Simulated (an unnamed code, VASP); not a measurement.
**Si24H7Cl in two plane-wave programs**

One calculation is typed for both programs; each brings its own data sets. How far apart do they land? Of the first pair: The structure shown is the start of the unnamed-code relaxation below; VASP solves that cell, so the two are compared at the walk's first step.

Calculated with the unnamed code; plane waves, with VASP 6.6.1 beside it; PBE.

## 1. The structure

The cell holds 32 atoms: 1 Cl, 7 H and 24 Si. Its edges and angles: a = 7.679 Å, b = 7.679 Å, c = 24.594 Å, α = 90.0°, β = 90.0°, γ = 60.0°. It derives from Si. As first built, before any earlier steps moved the atoms or strained the cell (in the runner's words): kind terminated face; group Cl; share_of_top_atoms 0.25; rest H; oxygen_in_back_bonds 0; lower_face H. Vacuum lies along c.

## 2. The unnamed code: relaxation, PBE

The unnamed code runs on its default PAW (the set named soft_2) files.

The two programs are compared at the cell with which this relaxation starts, whose forces are those of its first step.

Input file input.yaml:

```yaml
crystal:
  lattice:
    - [7.6791796437, 0.0, 0.0]
    - [3.8395898218, 6.6503646517, 0.0]
    - [0.0, 0.0, 24.5937769138]
  atoms:
    - { symbol: Cl, position: [0.0, 0.0, 0.715375153] }
    - { symbol: H, position: [0.5, 0.0, 0.686506061] }
    - { symbol: H, position: [0.0, 0.5, 0.686506061] }
    - { symbol: H, position: [0.5, 0.5, 0.686506061] }
    - { symbol: Si, position: [0.0, 0.0, 0.630800912] }
    - { symbol: Si, position: [0.5, 0.0, 0.630800912] }
    - { symbol: Si, position: [0.0, 0.5, 0.630800912] }
    - { symbol: Si, position: [0.5, 0.5, 0.630800912] }
    - { symbol: Si, position: [0.833333333, 0.333333333, 0.598932973] }
    - { symbol: Si, position: [0.333333333, 0.333333333, 0.598932973] }
    - { symbol: Si, position: [0.833333333, 0.833333333, 0.598932973] }
    - { symbol: Si, position: [0.333333333, 0.833333333, 0.598932973] }
    - { symbol: Si, position: [0.833333333, 0.333333333, 0.503329155] }
    - { symbol: Si, position: [0.333333333, 0.333333333, 0.503329155] }
    - { symbol: Si, position: [0.833333333, 0.833333333, 0.503329155] }
    - { symbol: Si, position: [0.333333333, 0.833333333, 0.503329155] }
    - { symbol: Si, position: [0.166666667, 0.166666667, 0.471461216] }
    - { symbol: Si, position: [0.666666667, 0.166666667, 0.471461216] }
    - { symbol: Si, position: [0.166666667, 0.666666667, 0.471461216] }
    - { symbol: Si, position: [0.666666667, 0.666666667, 0.471461216] }
    - { symbol: Si, position: [0.166666667, 0.166666667, 0.375857398] }
    - { symbol: Si, position: [0.666666667, 0.166666667, 0.375857398] }
    - { symbol: Si, position: [0.166666667, 0.666666667, 0.375857398] }
    - { symbol: Si, position: [0.666666667, 0.666666667, 0.375857398] }
    - { symbol: Si, position: [0.0, 0.0, 0.343989458] }
    - { symbol: Si, position: [0.5, 0.0, 0.343989458] }
    - { symbol: Si, position: [0.0, 0.5, 0.343989458] }
    - { symbol: Si, position: [0.5, 0.5, 0.343989458] }
    - { symbol: H, position: [0.0, 0.0, 0.284624847] }
    - { symbol: H, position: [0.5, 0.0, 0.284624847] }
    - { symbol: H, position: [0.0, 0.5, 0.284624847] }
    - { symbol: H, position: [0.5, 0.5, 0.284624847] }
kpoints:
  mp_grid: { grid: [3, 3, 1] }
scf:
  occupations: { method: fermi_dirac, width: 0.02 }
  n_extra_bands: 23
hamiltonian:
  xc: pbe
  pseudopotentials: { kind: paw }
output:
  forces: true
  write_potential: true
  volumetric_format: []
efield:
  axis: 3
  dipole_correction: true
relax:
  f_tol: 0.03
  max_steps: 70
  constraints: [{ sites: [20, 21, 22, 23, 24, 25, 26, 27, 28, 29, 30, 31] }]
```

Run with:

```bash
> dft run input.yaml --threads 8 --pin off --max-ram 24576MiB --backend cpu --events-out ev --progress --plain --runs-dir out
```

Numbers of over 12 decimals in the logs are rounded to 6 here.

The log of the run:

```text
scf.n_extra_bands = 23 over 55 filled bands (N_el = 110.0): the run solves 78 bands
Engine: dft, aarch64-unknown-linux-gnu
Pseudopotentials: kind: paw
Pseudopotential: Cl, paw, valence charge 7, recommended cutoff 420 eV (normal), Cl.paw
Pseudopotential: H, paw, valence charge 1, recommended cutoff 420 eV (normal), H.paw
Pseudopotential: Si, paw, valence charge 4, recommended cutoff 420 eV (normal), Si.paw
Functional definition: PBE
  parameter kappa = 0.804
  parameter beta = 0.066725
  exchange = pbe_x(kappa = kappa, mu = beta*pi^2/3)
  correlation = pbe_c(beta = beta)
Crystal: 32 atoms, lattice volume = 1255.988 Å³
Basis set: ecut = 420 eV, 24521 PW (Γ), exchange–correlation on 108×108×360 points (8 copies of the dense FFT grid, shifted against one another)
Bands: 78, of which v1, the nominal top of the filled ones, is band 55 counted from 1 (54 counted from 0)
Symmetry: 6 space group operations
Space group: P3m1 (ITA 156), of the structure as read, at distance tolerance 1.1e-4 Å
k-points: 3 of 9 (time reversal used)
Non-local potential: Cl, projectors of the file, l = 0: 2, l = 1: 2, l = 2: 2
Non-local potential: H, projectors of the file, l = 0: 2, l = 1: 1
Non-local potential: Si, projectors of the file, l = 0: 2, l = 1: 2, l = 2: 2
PAW form: soft (Blöchl's): semilocal exchange-correlation on the pseudo side does not see the compensation charge
PAW one-centre angular grid: Cl, 110 points (default); XC on 64 Gauss nodes
PAW one-centre angular grid: H, 110 points (default); XC on 64 Gauss nodes
PAW one-centre angular grid: Si, 110 points (default); XC on 64 Gauss nodes
Initial density: superposition of atomic densities (neutral atoms: chi_scale 0, normalization atom), corrected by the library's trained network
Initial wavefunctions: pseudopotential atomic-orbital guess
Functional: x = pbe(κ = 0.804, μ = 0.219515), c = pbe(β = 0.066725)
SCF iter   1: F=—  HF=-16450.196296 eV  |F-HF|=—  |Δ(HF+E_count)|=         —  Δρ=2.00e-3  dr2=5.74e-1  ethr=1.77e-3  p=-0.084 e·Å  D=-1.20e-2 V/Å  ΔV_dip=0.30 eV  dr2_dipole=1.28e-4  V_vac-E_F(+/−)=4.05/3.75 eV  ⟨swp⟩=8.7  Hψ=1358  notcnv=0  defer=11
efield: sawtooth ramp at fractional position 0.9500 (placed from the atoms, in the widest stretch of the axis that holds none; the zero of the levels goes with the place), width 0.1000; the density the first Hamiltonian is built on has a dipole p = -0.084 e·Å; the dipole correction subtracts the counter field D = -1.20e-2 V/Å, which shifts the + side's vacuum level by +0.30 eV against the − side's; the planar-averaged density in the ramp window peaks in size at 2.1e-5 e/Å³
preconditioner: auto → Resta (q_TF=auto, 1.818 Å⁻¹)  ε∞=2.9  [insulator: Δε(μ)=1.123 eV  Ē_g=7.924 eV  σ=0.020 eV  W_gap=1.00  n_scr=134 (ndim 8)  ℏωp=10.9 eV  f_vac=0.510  D(μ)=0.00/eV (n_scr^D=0)  ε∞_Penn≈2.9  vacuum switching on, ρ_ref=4.6e-3 e/Å³]
SCF iter   2: F=—  HF=-16450.110467 eV  |F-HF|=—  |Δ(HF+E_count)|=   8.58e-2  Δρ=8.68e-4  dr2=2.94e-2  ethr=5.22e-4  p=-0.087 e·Å  D=-1.25e-2 V/Å  ΔV_dip=0.31 eV  dr2_dipole=4.65e-4  V_vac-E_F(+/−)=4.46/4.15 eV  ⟨swp⟩=3.7  Hψ=348  notcnv=0  defer=45
SCF iter   3: F=—  HF=-16450.108098 eV  |F-HF|=—  |Δ(HF+E_count)|=   2.37e-3  Δρ=3.85e-4  dr2=3.28e-3  ethr=2.67e-5  p=-0.100 e·Å  D=-1.45e-2 V/Å  ΔV_dip=0.36 eV  dr2_dipole=2.22e-5  V_vac-E_F(+/−)=4.45/4.10 eV  ⟨swp⟩=3.0  Hψ=311  notcnv=0  defer=45
SCF iter   4: F=—  HF=-16450.109326 eV  |F-HF|=—  |Δ(HF+E_count)|=   1.23e-3  Δρ=1.51e-4  dr2=3.21e-3  ethr=2.98e-6  p=-0.089 e·Å  D=-1.28e-2 V/Å  ΔV_dip=0.31 eV  dr2_dipole=1.67e-3  V_vac-E_F(+/−)=4.48/4.17 eV  ⟨swp⟩=2.0  Hψ=420  notcnv=0  defer=45
SCF iter   5: F=—  HF=-16450.108870 eV  |F-HF|=—  |Δ(HF+E_count)|=   4.56e-4  Δρ=6.38e-5  dr2=1.46e-4  ethr=2.92e-6  p=-0.107 e·Å  D=-1.54e-2 V/Å  ΔV_dip=0.38 eV  dr2_dipole=2.75e-5  V_vac-E_F(+/−)=4.52/4.14 eV  ⟨swp⟩=2.0  Hψ=232  notcnv=0  defer=45
SCF iter   6: F=-16450.108859 eV  HF=-16450.108857 eV  |F-HF|=1.67e-6  |Δ(HF+E_count)|=   1.24e-5  Δρ=2.59e-5  dr2=1.00e-5  ethr=2.05e-8  p=-0.105 e·Å  D=-1.51e-2 V/Å  ΔV_dip=0.37 eV  dr2_dipole=9.01e-8  V_vac-E_F(+/−)=4.52/4.15 eV  ⟨swp⟩=10.7  Hψ=2116  notcnv=0
SCF 1 converged in 6 iterations: F = -16450.108859 eV  dr2 = 1.00e-5
  greatest PAW one-centre occupation: 0.910 electrons in one spin orbital (limit 2), on the Cl atom at site 0 (counted from 0), in its partial waves of l = 0
relax step   1: F+E_penalty+E_count = -16450.10885913 eV  Δ(F+E_penalty+E_count) = +0.000e0 eV  max|allowed force component| = 2.867e0 eV/Å  Δτ_max = 0.0000 Å  (6 SCF iters, dr2 threshold 2.25e-5 eV, accepted)
Initial density: handed on by an earlier stage of this run
Initial wavefunctions: those handed on with the density
iter 1 solved again at ethr=1.42e-4 eV; its pass at ethr=3.10e-3 eV (dr2=1.56e-1 eV) is discarded
[...]
SCF converged after 6 iterations
Free energy (F): -16450.638160 eV
Harris-Foulkes:  -16450.638160 eV  (|F-HF|=1.02e-10)
Internal energy: -16450.638160 eV  (E = F + TS)
E sigma→0 (E₀):  -16450.638160 eV
Fermi energy:    0.106881 eV
Dipole field:    D = -0.021399 V/Å  (p = -0.148534 e·Å, saw-weighted, corrected)
Work function:   Φ+ = 4.6497 eV   Φ− = 4.1234 eV
Levels:          The Fermi level and band energies are counted from a zero that moves with the ramp; work functions are not
--- Per-component energies (eV) ---
  E_band       = -606.023538
  E_kinetic    = 1223.842134
  E_local      = -28999.256915  (includes V_loc(G=0)·N_el)
  E_nonlocal   = 663.351748
  E_hartree    = 13944.547914
  E_xc         = -1491.908652
  E_vxc        = -1321.102154  (∫ρ·V_xc dr)
  E_paw        = -12971.042698  (= ΣΔE_a)
  E_vpaw       = -62.000848  (= ΣTr[D̂ρ^β])
  E_aug_tail   = -0.008490  (compensation charges beyond the density's cutoff)
  E_efield     = 0.001589  (sawtooth field / dipole correction)
  E_vefield    = 0.049034  (∫n·V_field dr)
  E_ewald      = 11179.835210
  E_smearing   = -0.000000  (= −TS)
  E_closure    = -0.000000  (closes the sum)
  Σ components = -16450.638160   (vs F -16450.638160, Δ=0.00e0)
--- Forces (eV/Å), atoms counted from 1 ---
  atom   1  Cl    -0.00000000    -0.00000000    -0.01044277
  atom   2  H     -0.00000000     0.00018952    -0.00009763
  atom   3  H      0.00016413    -0.00009476    -0.00009763
  atom   4  H     -0.00016413    -0.00009476    -0.00009763
  atom   5  Si    -0.00000000     0.00000000     0.01249932
  atom   6  Si    -0.00000000     0.00034391    -0.00193552
  atom   7  Si     0.00029784    -0.00017196    -0.00193552
  atom   8  Si    -0.00029784    -0.00017196    -0.00193552
  atom   9  Si    -0.00000000     0.00098353     0.00119178
  atom  10  Si     0.00000000    -0.00000000    -0.00020812
  atom  11  Si    -0.00085176    -0.00049176     0.00119178
  atom  12  Si     0.00085176    -0.00049176     0.00119178
  atom  13  Si    -0.00000000     0.00149431     0.00045114
  atom  14  Si    -0.00000000     0.00000000    -0.00126219
  atom  15  Si    -0.00129411    -0.00074715     0.00045114
  atom  16  Si     0.00129411    -0.00074715     0.00045114
  atom  17  Si     0.00056905     0.00032854    -0.00014703
  atom  18  Si    -0.00056905     0.00032854    -0.00014703
  atom  19  Si     0.00000000    -0.00065708    -0.00014703
  atom  20  Si     0.00000000    -0.00000000    -0.00177074
  atom  21  Si     0.00252682     0.00145886    -0.07024831
  atom  22  Si    -0.00252682     0.00145886    -0.07024831
  atom  23  Si     0.00000000    -0.00291772    -0.07024831
  atom  24  Si    -0.00000000     0.00000000    -0.08317458
  atom  25  Si     0.00000000     0.00000000     0.85535987
  atom  26  Si     0.00000000    -0.00151295     0.84914487
  atom  27  Si    -0.00131025     0.00075647     0.84914487
  atom  28  Si     0.00131025     0.00075647     0.84914487
  atom  29  H     -0.00000000     0.00000000    -0.77609449
  atom  30  H     -0.00000000     0.00004901    -0.77667962
  atom  31  H      0.00004244    -0.00002450    -0.77667962
  atom  32  H     -0.00004244    -0.00002450    -0.77667962
  max |Σ_I F_I| component: 5.46e-5 eV/Å
--- Band table (eV) ---
  k-point 0: bands = [... 51 lower, -0.8855, -0.8855, -0.4471, -0.4471, 0.6573, 0.6792, 0.6792, 1.1066, ... 19 higher]
  k-point 1: bands = [... 51 lower, -1.7023, -1.4745, -1.3753, -0.8430, 0.8123, 1.4005, 1.4862, 1.6147, ... 19 higher]
  k-point 2: bands = [... 51 lower, -2.1428, -1.7084, -1.6046, -1.5883, 1.7466, 2.0943, 2.1229, 2.1432, ... 19 higher]
--- Relaxed structure (5 steps of the walk, 5 accepted, 0 SCFs on fresh bases) ---
  F+E_penalty+E_count = -16450.63816003 eV   max|allowed force component| = 1.250e-2 eV/Å
  atoms:
    - { symbol: Cl, position: [1.724130635277076e-19, 0, 0.716102] }
    - { symbol: H, position: [0.500432, -0.000863744, 0.693417] }
    - { symbol: H, position: [-0.000863744, 0.500432, 0.693417] }
    - { symbol: H, position: [0.500432, 0.500432, 0.693417] }
    - { symbol: Si, position: [0, 0, 0.630605] }
    - { symbol: Si, position: [0.499745, 0.000510044, 0.632367] }
    - { symbol: Si, position: [0.000510044, 0.499745, 0.632367] }
    - { symbol: Si, position: [0.499745, 0.499745, 0.632367] }
    - { symbol: Si, position: [0.832449, 0.335101, 0.600424] }
    - { symbol: Si, position: [0.333333, 0.333333, 0.600678] }
    - { symbol: Si, position: [0.832449, 0.832449, 0.600424] }
    - { symbol: Si, position: [0.335101, 0.832449, 0.600424] }
    - { symbol: Si, position: [0.833427, 0.333147, 0.504284] }
    - { symbol: Si, position: [0.333333, 0.333333, 0.504601] }
    - { symbol: Si, position: [0.833427, 0.833427, 0.504284] }
    - { symbol: Si, position: [0.333147, 0.833427, 0.504284] }
    - { symbol: Si, position: [0.166788, 0.166788, 0.471868] }
    - { symbol: Si, position: [0.666424, 0.166788, 0.471868] }
    - { symbol: Si, position: [0.166788, 0.666424, 0.471868] }
    - { symbol: Si, position: [0.666667, 0.666667, 0.471815] }
    - { symbol: Si, position: [0.166667, 0.166667, 0.375857] }
    - { symbol: Si, position: [0.666667, 0.166667, 0.375857] }
    - { symbol: Si, position: [0.166667, 0.666667, 0.375857] }
    - { symbol: Si, position: [0.666667, 0.666667, 0.375857] }
    - { symbol: Si, position: [0.0, 0.0, 0.343989] }
    - { symbol: Si, position: [0.500000, 0, 0.343989] }
    - { symbol: Si, position: [-2.7755575615628914e-17, 0.500000, 0.343989] }
    - { symbol: Si, position: [0.500000, 0.500000, 0.343989] }
    - { symbol: H, position: [0.0, 0.0, 0.284625] }
    - { symbol: H, position: [0.500000, 0, 0.284625] }
    - { symbol: H, position: [-2.7755575615628914e-17, 0.500000, 0.284625] }
    - { symbol: H, position: [0.500000, 0.500000, 0.284625] }
```

Run time: 19 s. Hardware: 8 threads of Arm Neoverse V2, shared host; peak memory 1.8 GiB.

## 3. VASP: single point, PBE, start cell, pair 1

The same cell, functional, mesh and smearing now go to VASP, with its own data sets.

Lines of VASP's logs that name or quote its potential files are left out.

Input file INCAR:

```
SYSTEM = Si24H7Cl
PREC = Accurate
ENCUT = 400
EDIFF = 1E-06
NELM = 120
ISMEAR = -1
SIGMA = 0.02
LREAL = Auto
ALGO = Normal
GGA = PE
NBANDS = 80
LORBIT = 11
LWAVE = .FALSE.
LCHARG = .FALSE.
ISIF = 2
LDIPOL = .TRUE.
IDIPOL = 3
DIPOL = 0.5 0.5 0.487
LVHAR = .TRUE.
LASPH = .TRUE.
GGA_COMPAT = .FALSE.
EFERMI = MIDGAP
NELMDL = -8
KPAR = 2
```

Input file POSCAR:

```
Si24H7Cl
1.0
    7.6791796437      0.0000000000      0.0000000000
    3.8395898218      6.6503646517      0.0000000000
    0.0000000000      0.0000000000     24.5937769138
Cl H Si
1 7 24
Direct
    0.0000000000      0.0000000000      0.7153751561
    0.4999999957      0.0000000086      0.6865060645
    0.0000000086      0.4999999957      0.6865060645
    0.4999999957      0.4999999957      0.6865060645
    0.0000000000      0.0000000000      0.2846248474
    0.4999999957      0.0000000086      0.2846248474
    0.0000000086      0.4999999957      0.2846248474
    0.4999999957      0.4999999957      0.2846248474
    0.0000000000      0.0000000000      0.6308009158
    0.4999999957      0.0000000086      0.6308009158
    0.0000000086      0.4999999957      0.6308009158
    0.4999999957      0.4999999957      0.6308009158
    0.8333333541      0.3333332918      0.5989329761
    0.3333333333      0.3333333333      0.5989329761
    0.8333333541      0.8333333541      0.5989329761
    0.3333332918      0.8333333541      0.5989329761
    0.8333333541      0.3333332918      0.5033291569
    0.3333333333      0.3333333333      0.5033291569
    0.8333333541      0.8333333541      0.5033291569
    0.3333332918      0.8333333541      0.5033291569
    0.1666666710      0.1666666710      0.4714612172
    0.6666666581      0.1666666710      0.4714612172
    0.1666666710      0.6666666581      0.4714612172
    0.6666666667      0.6666666667      0.4714612172
    0.1666666710      0.1666666710      0.3758573981
    0.6666666581      0.1666666710      0.3758573981
    0.1666666710      0.6666666581      0.3758573981
    0.6666666667      0.6666666667      0.3758573981
    0.0000000000      0.0000000000      0.3439894584
    0.4999999957      0.0000000086      0.3439894584
    0.0000000086      0.4999999957      0.3439894584
    0.4999999957      0.4999999957      0.3439894584
```

Input file KPOINTS:

```
Automatic mesh
0
Gamma
3 3 1
0 0 0
```

Potentials, in the order of the species: Cl, H and Si (PBE family, release 64).

Run with:

```bash
> mpirun -np 4 vasp_std
```

The log of the run:

```text
[banner, memory and clock lines left out]
running    4 mpi-ranks, on    1 nodes
[...]
LDA part: xc-table for (Slater+PW92), standard interpolation
 POSCAR, INCAR and KPOINTS ok, starting setup
[...]
entering main loop
       N       E                     dE             d eps       ncg     rms          rms(c)
DAV:   1     0.475449992902E+03    0.47545E+03   -0.32055E+04   480   0.834E+02
DAV:   2    -0.102255232311E+03   -0.57771E+03   -0.55488E+03   664   0.176E+02
DAV:   3    -0.158383096739E+03   -0.56128E+02   -0.55273E+02   560   0.534E+01
DAV:   4    -0.160695205930E+03   -0.23121E+01   -0.23034E+01   680   0.129E+01
[...]
DAV:  33    -0.155793058746E+03   -0.59648E-05   -0.25022E-07   440   0.966E-04    0.753E-04
DAV:  34    -0.155793060332E+03   -0.15860E-05   -0.43002E-08   392   0.464E-04    0.134E-03
DAV:  35    -0.155793061272E+03   -0.94013E-06   -0.39699E-08   384   0.501E-04
   1 F= -.15579306E+03 E0= -.15579306E+03  d E =-.804977E-12
```

Hardware: 4 MPI ranks of AMD EPYC 9R45 (Zen 5), shared host.

OUTCAR, selected parts (step 3):

```text
  Total        5.4768682      5.4768682     18.3566894     -0.0000000      0.0000000      0.0000000
  in kB        6.9864628      6.9864628     23.4163622     -0.0000000      0.0000000      0.0000000
  external PRESSURE =      12.4630960 kB  Pullay stress =       0.0000000 kB

 POSITION                                       TOTAL-FORCE (eV/Angst)
 -----------------------------------------------------------------------------------
      0.00000      0.00000     17.59378        -0.000000      0.000000      0.242586
      3.83959      0.00000     16.88378         0.000000     -0.008361      2.866384
      1.91979      3.32518     16.88378        -0.007241      0.004181      2.866384
      5.75938      3.32518     16.88378         0.007241      0.004181      2.866384
      0.00000      0.00000      7.00000        -0.000000      0.000000     -0.771700
      3.83959      0.00000      7.00000         0.000000     -0.004050     -0.770395
      1.91979      3.32518      7.00000        -0.003508      0.002025     -0.770395
      5.75938      3.32518      7.00000         0.003508      0.002025     -0.770395
      0.00000      0.00000     15.51378        -0.000000      0.000000     -0.409833
      3.83959      0.00000     15.51378        -0.000000      0.039695     -2.834727
      1.91979      3.32518     15.51378         0.034377     -0.019848     -2.834727
      5.75938      3.32518     15.51378        -0.034377     -0.019848     -2.834727
      7.67918      2.21679     14.73002        -0.000000      0.082131      0.139402
      3.83959      2.21679     14.73002        -0.000000      0.000000      0.077841
[...]
-----------------------------------------------------------------------------------
    total drift:                                0.000000      0.000000      0.006543

  FREE ENERGIE OF THE ION-ELECTRON SYSTEM (eV)
  ---------------------------------------------------
  free  energy   TOTEN  =      -155.7930612719 eV

  energy  without entropy=     -155.7930612719  energy(sigma->0) =     -155.79306127

[... 3 further parts left out ...]
[key lines of the parts left out:]
E-fermi :  -0.0548
```

## 4. Side by side

Known differences besides the potentials themselves: the cutoff is 420 eV in the unnamed code and 400 eV in VASP (PREC = Accurate, projectors in real space). Total energies have different zeros and are not compared.

Forces on 10 of the 32 atoms, those with the largest forces and the largest differences (eV/Å; atoms numbered as in POSCAR):

```csv
atom,"unnamed code x, y, z","VASP x, y, z"
Cl1,"0.000, 0.000, 0.290","0.000, 0.000, 0.243"
H2,"0.000, -0.008, 2.867","0.000, -0.008, 2.866"
H3,"-0.007, 0.004, 2.867","-0.007, 0.004, 2.866"
H4,"0.007, 0.004, 2.867","0.007, 0.004, 2.866"
H7,"-0.004, 0.002, -0.776","-0.004, 0.002, -0.770"
Si9,"0.000, 0.000, -0.455","0.000, 0.000, -0.410"
Si10,"0.000, 0.040, -2.834","0.000, 0.040, -2.835"
Si11,"0.035, -0.020, -2.834","0.034, -0.020, -2.835"
Si12,"-0.035, -0.020, -2.834","-0.034, -0.020, -2.835"
Si31,"0.006, -0.004, 0.839","0.006, -0.004, 0.835"
```

The forces differ by 7.0 meV/Å r.m.s., which is 0.9 % of the r.m.s. force of 0.752 eV/Å (both taken over all components). Where the cell holds vacuum, a pressure given here is an average over it and none of the material.

## 5. The unnamed code: relaxation, PBE

This run makes the geometry at which the two programs are then compared.

The structure compared here is the end of the unnamed-code relaxation.

This is the run of step 2 again, met here at its other cell.

(Part 1 of 2 ends here.)

[Lines on the potential files, build, host, timing and source positions are cut from VASP's logs without a mark.]

[Logs are printed without paths, hosts, clocks, repeated set-up lines and the standing remarks that a program may print on its own settings, such as how far it seeks lower states.]

[Hosts, paths, dates, database ids (printed as entryN), source tags and the programs' standing remarks are cut or masked in the printed files.]

[VASP runs that did not converge can be left out without a line of their own.]
